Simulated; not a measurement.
Understanding RaHgO₂ (space group R-3m, from a cell of BaHgO2) from first principles

Computed with an electronic-structure code (plane waves, PAW, 600 eV cutoff): PBEsol, scalar-relativistic, no spin polarisation, 6×6×6 k-mesh, Gaussian smearing of 0.05 eV; PAW files: the program's generated set soft_2.

The cell came from substitution into a structure type; whether the compound takes it is for experiment to say.

The relaxed structure (symmetry read at 0.01 Å). Symmetry: R-3m, No. 166, trigonal system. The conventional cell has a = 4.234 Å, b = 4.234 Å, c = 19.400 Å, α = 90.00°, β = 90.00°, γ = 120.00°. Around Ra (site symmetry -3m) lie 6 O at 2.76 Å. Hg (site symmetry -3m) has 2 O at 1.96 Å as nearest neighbours. O (site symmetry 3m) has 1 Hg at 1.96 Å as nearest neighbours. (Neighbours are counted to 15 % beyond the shortest distance.)

What kind of gap is it?

It is indirect: 2.16 eV, against 2.62 eV for the smallest direct gap. Within 0.6 eV of the edges the projected states are 88 % O 2p at the top of the valence band and 36 % Ra 7s at the bottom of the conduction band. The conduction edge mixes several shells, so no single label fits the gap.

What fixes the bond lengths?

Shannon's ionic radii give a check on the bond lengths: Hg²⁺ with 2 neighbours 0.69 Å + O²⁻ 1.38 Å = 2.07 Å against a computed mean of 1.96 Å. The largest miss is -5 %; bonds shorter than the sum are usual where the bond is partly covalent, as with large, soft anions.

How stiff is it, in energy terms?

B0·V0 = 43.7 GPa × 25.11 Å³ = 6.86 eV/atom sets the scale: near the minimum ΔE ≈ ½ B0 V0 x², with x = V/V0 − 1, and a pressure of 0.4 GPa squeezes the volume by about 1 %. At the ends of the curve: x = −4.0 % predicts 5.5 meV/atom and the run gives 5.9; x = +4.0 % predicts 5.4 meV/atom and the run gives 5.1. The lopsidedness is anharmonic: atoms resist being pushed together more than being pulled apart.

All results together:

| Quantity | Value |
| --- | --- |
| Volume | 25.10 Å³/atom |
| Band gap | 2.16 eV |
| Smallest direct gap | 2.62 eV |
| Formation energy from the elements (0 K, uncorrected) | -1.58 eV/atom |
| Bulk modulus (Birch–Murnaghan) | 44 GPa |
| Pressure derivative B0′ | 4.1 |

Kohn–Sham gaps of semilocal functionals lie under measured ones, often by a third or more. These numbers lack spin–orbit coupling.

Wall time of the runs with 4 atoms in the input, where recorded: PBEsol fixed-volume relaxation (4 runs), 11 to 15 s each; PBEsol single point, 15 s. They ran on 4 threads of Arm Neoverse V2. Launch command: `dft run input.yaml --threads 4 --pin off --max-ram 4096MiB --backend cpu --events-out ev --progress --plain --runs-dir out`. The times give a sense of scale, and aren't a controlled comparison. The hosts were shared, and the program was a development build.
